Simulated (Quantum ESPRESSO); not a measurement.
# CuO (F-43m) in Quantum ESPRESSO: reference runs

Aim: a first look at CuO with PBE, on the cell as given and on a disturbed one, and energy against volume gives the equilibrium volume and stiffness.

Program: Quantum ESPRESSO 7.5. These are calculated values, not measurements. Logs are shortened: lines on timing, memory, paths and dates and some standing lists are left out, and cuts for length are marked.

## (1) The crystal as given

It takes space group F-43m (No. 216, cubic). Conventional cell: a = 4.655 Å, b = 4.655 Å, c = 4.655 Å, α = 90.00°, β = 90.00°, γ = 90.00°. Around Cu (site symmetry -43m) lie 4 O at 2.02 Å. O (site symmetry -43m) is surrounded by 4 Cu at 2.02 Å.

Measurements of this composition are mostly on another form, of space group No. 15.

## (2) Single point, PBE

pw.in reads:

```
&CONTROL
  calculation = 'scf'
  prefix = 'pwscf'
  outdir = './tmp'
  pseudo_dir = './pseudo'
  tprnfor = .true.
  tstress = .true.
  disk_io = 'low'
/
&SYSTEM
  ibrav = 0
  nat = 2
  ntyp = 2
  ecutwfc = 55
  ecutrho = 440
  nbnd = 15
  occupations = 'smearing'
  smearing = 'fd'
  degauss = 0.00367493
/
&ELECTRONS
  conv_thr = 4d-10
  electron_maxstep = 120
  mixing_beta = 0.5
/
ATOMIC_SPECIES
Cu    63.5460 Cu.paw.z_11.ld1.psl.v1.0.0-low.upf
O     15.9990 O.pbe-n-kjpaw_psl.0.1.UPF
CELL_PARAMETERS angstrom
   0.0000000000    2.3272527300    2.3272527300
   2.3272527300    0.0000000000    2.3272527300
   2.3272527300    2.3272527300    0.0000000000
ATOMIC_POSITIONS crystal
Cu     0.0000000000    0.0000000000    0.0000000000
O      0.2500000000    0.2500000000    0.2500000000
K_POINTS automatic
10 10 10 0 0 0
```

pp_density.in reads:

```
&INPUTPP
  prefix = 'pwscf'
  outdir = './tmp'
  filplot = 'density.dat'
  plot_num = 0
/
&PLOT
  nfile = 1
  filepp(1) = 'density.dat'
  iflag = 3
  output_format = 6
  fileout = 'density.cube'
/
```

pp_potential.in reads:

```
&INPUTPP
  prefix = 'pwscf'
  outdir = './tmp'
  filplot = 'potential.dat'
  plot_num = 11
/
&PLOT
  nfile = 1
  filepp(1) = 'potential.dat'
  iflag = 3
  output_format = 6
  fileout = 'potential.cube'
/
```

Potentials or basis: SSSP 1.3 efficiency PBE.

On the command line:

```console
> OMP_NUM_THREADS=1 pw.x -in pw.in > pw.out
> OMP_NUM_THREADS=1 pp.x -in pp_density.in > pp_density.out
> OMP_NUM_THREADS=1 pp.x -in pp_potential.in > pp_potential.out
```

pw.out:

```text
This program is part of the open-source Quantum ESPRESSO suite
     for quantum simulation of materials; please cite
         "P. Giannozzi et al., J. Phys.:Condens. Matter 21 395502 (2009);
         "P. Giannozzi et al., J. Phys.:Condens. Matter 29 465901 (2017);
         "P. Giannozzi et al., J. Chem. Phys. 152 154105 (2020);
     in publications or presentations arising from this work. More details at

     file Cu.paw.z_11.ld1.psl.v1.0.0-low.upf: wavefunction(s)  4S 3D renormalized
     file O.pbe-n-kjpaw_psl.0.1.UPF: wavefunction(s)  2P renormalized
     Message from routine setup:
     using ibrav=0 with symmetry is DISCOURAGED, use correct ibrav instead

     G-vector sticks info
     --------------------
     sticks:   dense  smooth     PW     G-vecs:    dense   smooth      PW
     Sum        1159     583    187                26469     9377    1687

     Using Slab Decomposition

     bravais-lattice index     =            0
     lattice parameter (alat)  =       6.2195  a.u.
     unit-cell volume          =     170.1207 (a.u.)^3
     number of atoms/cell      =            2
     number of atomic types    =            2
     number of electrons       =        17.00
     number of Kohn-Sham states=           15
     kinetic-energy cutoff     =      55.0000  Ry
     charge density cutoff     =     440.0000  Ry
     scf convergence threshold =      4.0E-10
     mixing beta               =       0.5000
     number of iterations used =            8  plain     mixing
     Exchange-correlation= SLA  PW   PBX  PBC
                           (   1   4   3   4   0   0   0)

     celldm(1)=   6.219528  celldm(2)=   0.000000  celldm(3)=   0.000000
     celldm(4)=   0.000000  celldm(5)=   0.000000  celldm(6)=   0.000000

     crystal axes: (cart. coord. in units of alat)
               a(1) = (   0.000000   0.707107   0.707107 )
               a(2) = (   0.707107   0.000000   0.707107 )
               a(3) = (   0.707107   0.707107   0.000000 )

     reciprocal axes: (cart. coord. in units 2 pi/alat)
               b(1) = ( -0.707107  0.707107  0.707107 )
               b(2) = (  0.707107 -0.707107  0.707107 )
               b(3) = (  0.707107  0.707107 -0.707107 )

     PseudoPot. # 1 for Cu read from file:
     Cu.paw.z_11.ld1.psl.v1.0.0-low.upf
     Pseudo is Projector augmented-wave + core cor, Zval = 11.0
     Generated using &quot;atomic&quot; code by A. Dal Corso  v.6.3MaX
     Shape of augmentation charge: PSQ
     Using radial grid of 1199 points,  6 beta functions with:
                l(1) =   0
                l(2) =   0
                l(3) =   1
                l(4) =   1
                l(5) =   2
                l(6) =   2
     Q(r) pseudized with 0 coefficients

     PseudoPot. # 2 for O  read from file:
     O.pbe-n-kjpaw_psl.0.1.UPF
     Pseudo is Projector augmented-wave + core cor, Zval =  6.0
     Generated using "atomic" code by A. Dal Corso  v.5.0.99 svn rev. 10869
     Shape of augmentation charge: BESSEL
     Using radial grid of 1095 points,  4 beta functions with:
                l(1) =   0
                l(2) =   0
                l(3) =   1
                l(4) =   1
     Q(r) pseudized with 0 coefficients

     atomic species   valence    mass     pseudopotential
     Cu               11.00    63.54600     Cu( 1.00)
     O                 6.00    15.99900     O ( 1.00)

     24 Sym. Ops. (no inversion) found

   Cartesian axes

     site n.     atom                  positions (alat units)
         1        Cu     tau(   1) = (   0.0000000   0.0000000   0.0000000  )
         2        O      tau(   2) = (   0.3535534   0.3535534   0.3535534  )

     number of k points=    47  Fermi-Dirac smearing, width (Ry)=  0.0037
                       cart. coord. in units 2pi/alat
        k(    1) = (   0.0000000   0.0000000   0.0000000), wk =   0.0020000
        k(    2) = (   0.0707107   0.0707107  -0.0707107), wk =   0.0160000
        k(    3) = (   0.1414214   0.1414214  -0.1414214), wk =   0.0160000
        k(    4) = (   0.2121320   0.2121320  -0.2121320), wk =   0.0160000
        k(    5) = (   0.2828427   0.2828427  -0.2828427), wk =   0.0160000
        k(    6) = (  -0.3535534  -0.3535534   0.3535534), wk =   0.0080000
[... 39 lines left out ...]
        k(   46) = (  -0.0707107  -0.3535534   0.6363961), wk =   0.0480000
        k(   47) = (  -0.7071068   0.2828427   0.0000000), wk =   0.0240000

     Dense  grid:    26469 G-vectors     FFT dimensions: (  45,  45,  45)

     Smooth grid:     9377 G-vectors     FFT dimensions: (  30,  30,  30)

     Initial potential from superposition of free atoms

     starting charge      16.9998, renormalised to      17.0000
     Starting wfcs are   13 randomized atomic wfcs +    2 random wfcs

     Self-consistent Calculation

     iteration #  1     ecut=    55.00 Ry     beta= 0.50
     Davidson diagonalization with overlap
     ethr =  1.00E-02,  avg # of iterations =  5.0

     total energy              =    -254.41944566 Ry
     estimated scf accuracy    <       0.52858638 Ry
[... 64 lines left out ...]
     iteration # 11     ecut=    55.00 Ry     beta= 0.50
     Davidson diagonalization with overlap
     ethr =  4.73E-12,  avg # of iterations =  1.4

     End of self-consistent calculation

          k = 0.0000 0.0000 0.0000 (  1211 PWs)   bands (ev):

   -11.9052   2.0206   2.0206   2.0206   4.5787   4.5787   7.1213   7.1213
     7.1213   7.2504  20.1944  20.1944  20.1944  26.6273  26.7763

          k = 0.0707 0.0707-0.0707 (  1203 PWs)   bands (ev):
[... 141 lines left out ...]
   -11.2093   1.1999   2.3854   2.5799   4.3121   4.6922   4.8538   5.4512
     5.6598  13.0134  15.3543  16.9825  20.3409  21.0964  28.9159

          k =-0.7071 0.0000 0.0000 (  1162 PWs)   bands (ev):

   -11.2050   0.9231   2.6605   2.6605   4.3754   4.7734   5.1287   5.3927
     5.3927  12.1468  15.5627  17.7381  20.4786  20.4786  27.3039

          k = 0.2828 0.1414 0.0000 (  1176 PWs)   bands (ev):

   -11.6220   1.3883   2.1514   2.1926   4.4586   4.6408   5.9719   6.3864
     6.7589   9.7993  17.5606  18.7892  20.5336  22.4663  26.7838

          k = 0.3536 0.2121-0.0707 (  1176 PWs)   bands (ev):
[... 51 lines left out ...]
   -11.2244   1.5389   1.9595   2.5518   4.3089   4.6216   4.9703   5.2487
     5.9180  13.8130  14.9784  16.5609  19.3829  23.1692  27.6571

          k =-0.7071 0.1414 0.0000 (  1164 PWs)   bands (ev):

   -11.2041   1.0696   2.4954   2.6595   4.3962   4.7010   4.9359   5.2697
     5.6393  12.6260  15.5267  17.4845  19.5442  21.4360  28.1552

          k =-0.1414-0.4243 0.7071 (  1175 PWs)   bands (ev):
[... 6 lines left out ...]
   -11.2184   1.6104   1.8778   2.6000   4.3707   4.6122   4.9198   5.1440
     5.9100  13.8495  15.1730  16.7749  18.5603  24.0534  26.8480

          k =-0.7071 0.2828 0.0000 (  1172 PWs)   bands (ev):

   -11.2026   1.4548   2.0694   2.6577   4.4436   4.5435   4.8806   5.0702
     5.8338  13.6204  15.4707  17.2256  17.9982  23.4919  27.8097

     the Fermi energy is     6.4019 ev

!    total energy              =    -254.67687316 Ry
     total all-electron energy =     -3460.403532 Ry
     estimated scf accuracy    <          1.7E-11 Ry
     smearing contrib. (-TS)   =      -0.00173397 Ry
     internal energy E=F+TS    =    -254.67513919 Ry

     The total energy is F=E-TS. E is the sum of the following terms:
     one-electron contribution =     -56.26567477 Ry
     hartree contribution      =      46.69993978 Ry
     xc contribution           =     -51.87302829 Ry
     ewald contribution        =     -93.87258385 Ry
     one-center paw contrib.   =     -99.36379205 Ry

     convergence has been achieved in  11 iterations

     Forces acting on atoms (cartesian axes, Ry/au):

     atom    1 type  1   force =    -0.00000000   -0.00000000    0.00000000
     atom    2 type  2   force =     0.00000000   -0.00000000   -0.00000000

     Total force =     0.000000     Total SCF correction =     0.000000

     Computing stress (Cartesian axis) and pressure

          total   stress  (Ry/bohr**3)                   (kbar)     P=      -98.49
  -0.00066950   0.00000000  -0.00000000          -98.49        0.00       -0.00
  -0.00000000  -0.00066950  -0.00000000           -0.00      -98.49       -0.00
   0.00000000  -0.00000000  -0.00066950            0.00       -0.00      -98.49

=------------------------------------------------------------------------------=
   JOB DONE.
=------------------------------------------------------------------------------=
```

pp_potential.out:

```text
This program is part of the open-source Quantum ESPRESSO suite
     for quantum simulation of materials; please cite
         "P. Giannozzi et al., J. Phys.:Condens. Matter 21 395502 (2009);
         "P. Giannozzi et al., J. Phys.:Condens. Matter 29 465901 (2017);
         "P. Giannozzi et al., J. Chem. Phys. 152 154105 (2020);
     in publications or presentations arising from this work. More details at

     file Cu.paw.z_11.ld1.psl.v1.0.0-low.upf: wavefunction(s)  4S 3D renormalized
     file O.pbe-n-kjpaw_psl.0.1.UPF: wavefunction(s)  2P renormalized

     IMPORTANT: XC functional enforced from input :
     Exchange-correlation= PBE
                           (   1   4   3   4   0   0   0)
     Any further DFT definition will be discarded
     Please, verify this is what you really want

     G-vector sticks info
     --------------------
     sticks:   dense  smooth     PW     G-vecs:    dense   smooth      PW
     Sum        1159     583    187                26469     9377    1687

     Using Slab Decomposition

     Calling punch_plot, plot_num =  11
     Writing data to file  potential.dat
     Reading data from file  potential.dat

     Writing data to be plotted to file potential.cube
     Plot Type: 3D                     Output format: Gaussian cube

=------------------------------------------------------------------------------=
   JOB DONE.
=------------------------------------------------------------------------------=
```

Run time: 18 s. Hardware: 1 thread of Arm Neoverse V2, shared host; peak memory 0.15 GiB.

Results:

```
Free energy            : -3465.0554 eV
Pressure               : -9.8 GPa
Band gap on the k mesh : none (metal or under the smearing width)
```

Levels at points of the mesh, in eV from the Fermi level:
| k point | band 5 | band 6 | band 7 | band 8 | band 9 | band 10 | band 11 | band 12 | band 13 | band 14 |
| --- | --- | --- | --- | --- | --- | --- | --- | --- | --- | --- |
| (0.00, 0.00, 0.00) | -1.82 | -1.82 | 0.72 | 0.72 | 0.72 | 0.85 | 13.79 | 13.79 | 13.79 | 20.23 |
| (0.00, 0.00, -0.50) | -1.73 | -1.73 | -1.65 | 0.00 | 0.00 | 5.78 | 7.60 | 13.46 | 13.46 | 17.28 |
| (0.00, -0.50, -0.50) | -2.03 | -1.63 | -1.27 | -1.01 | -1.01 | 5.74 | 9.16 | 11.34 | 14.08 | 14.08 |

Caveat: an odd number of electrons without spin polarisation forces a metal; a magnetic or distorted state may lie lower; the run has no spin polarisation; semilocal functionals often make such compounds metallic where correlation or magnetic order opens a gap, which also shifts bond lengths.

## (3) Single point, PBE (atoms moved at random, drawn with an rms of 0.05 Å)

Changes to pw.in since step 2:

```diff
@@ -7,3 +7,3 @@
   tstress = .true.
-  disk_io = 'low'
+  disk_io = 'nowf'
 /
@@ -33,4 +33,4 @@
 ATOMIC_POSITIONS crystal
-Cu     0.0000000000    0.0000000000    0.0000000000
-O      0.2500000000    0.2500000000    0.2500000000
+Cu     0.0031940000   -0.0004050000    0.0018920000
+O      0.2405220000    0.2396770000    0.2707110000
 K_POINTS automatic
```

Potentials or basis: SSSP 1.3 efficiency PBE.

On the command line:

```console
> OMP_NUM_THREADS=1 pw.x -in pw.in > pw.out
```

It took 1.9 min on 1 thread of Arm Neoverse V2, shared host; peak memory 0.27 GiB.

It converged, with:

```yaml
Free_energy: -3465.0511 eV
Pressure: -9.7 GPa
Largest_force: 0.160 eV/Å
Band_gap_on_the_k_mesh: none (metal or under the smearing width)
```

Forces on the atoms (eV/Å):
```
Cu   0.068  0.060 -0.132
O   -0.068 -0.060  0.132
```

Stress tensor (GPa, compression positive):
```
-9.65  0.57 -0.35
 0.57 -9.65 -0.35
-0.35 -0.35 -9.67
```

Levels at points of the mesh, in eV from the Fermi level:
| k point | band 6 | band 7 | band 8 | band 9 | band 10 | band 11 | band 12 | band 13 |
| --- | --- | --- | --- | --- | --- | --- | --- | --- |
| (0.00, 0.00, 0.00) | -1.83 | 0.64 | 0.66 | 0.75 | 0.94 | 13.77 | 13.79 | 13.84 |
| (0.00, 0.00, -0.50) | -1.74 | -1.72 | -0.16 | -0.10 | 5.80 | 7.68 | 13.41 | 13.63 |
| (0.00, -0.50, -0.50) | -1.64 | -1.26 | -1.05 | -0.97 | 5.74 | 9.15 | 11.32 | 14.05 |
| (0.50, 0.50, 0.50) | -1.70 | -1.66 | -0.08 | 0.02 | 5.78 | 7.61 | 13.26 | 13.70 |
| (-0.50, 0.00, 0.00) | -1.69 | -1.59 | 0.03 | 0.11 | 5.76 | 7.54 | 13.25 | 13.61 |
| (0.00, -0.50, 0.00) | -1.69 | -1.60 | 0.01 | 0.10 | 5.76 | 7.55 | 13.24 | 13.63 |
| (-0.50, 0.00, -0.50) | -1.64 | -1.26 | -1.04 | -0.98 | 5.74 | 9.15 | 11.31 | 14.06 |
| (-0.50, -0.50, 0.00) | -1.64 | -1.27 | -1.10 | -0.92 | 5.74 | 9.15 | 11.33 | 14.00 |

Caveat: an odd number of electrons without spin polarisation forces a metal; a magnetic or distorted state may lie lower; the run has no spin polarisation; semilocal functionals often make such compounds metallic where correlation or magnetic order opens a gap, which also shifts bond lengths.

## (4) Single point, PBE, 11.85 Å³/atom

Changes to pw.in since step 3:

```diff
@@ -29,8 +29,8 @@
 CELL_PARAMETERS angstrom
-   0.0000000000    2.3272527300    2.3272527300
-   2.3272527300    0.0000000000    2.3272527300
-   2.3272527300    2.3272527300    0.0000000000
+   0.0000000000    2.2797444458    2.2797444458
+   2.2797444458    0.0000000000    2.2797444458
+   2.2797444458    2.2797444458    0.0000000000
 ATOMIC_POSITIONS crystal
-Cu     0.0031940000   -0.0004050000    0.0018920000
-O      0.2405220000    0.2396770000    0.2707110000
+Cu     0.0000000000    0.0000000000    0.0000000000
+O      0.2500000000    0.2500000000    0.2500000000
 K_POINTS automatic
```

On the command line:

```console
> OMP_NUM_THREADS=1 pw.x -in pw.in > pw.out
```

It took 16 s on 1 thread of Arm Neoverse V2, shared host; peak memory 0.14 GiB.

It converged, with:

* Free energy: -3465.1156 eV
* Pressure: -3.2 GPa
* Band gap on the k mesh: none (metal or under the smearing width)

Caveat: an odd number of electrons without spin polarisation forces a metal; a magnetic or distorted state may lie lower; the run has no spin polarisation; semilocal functionals often make such compounds metallic where correlation or magnetic order opens a gap, which also shifts bond lengths.

[end of part 1 of 2]
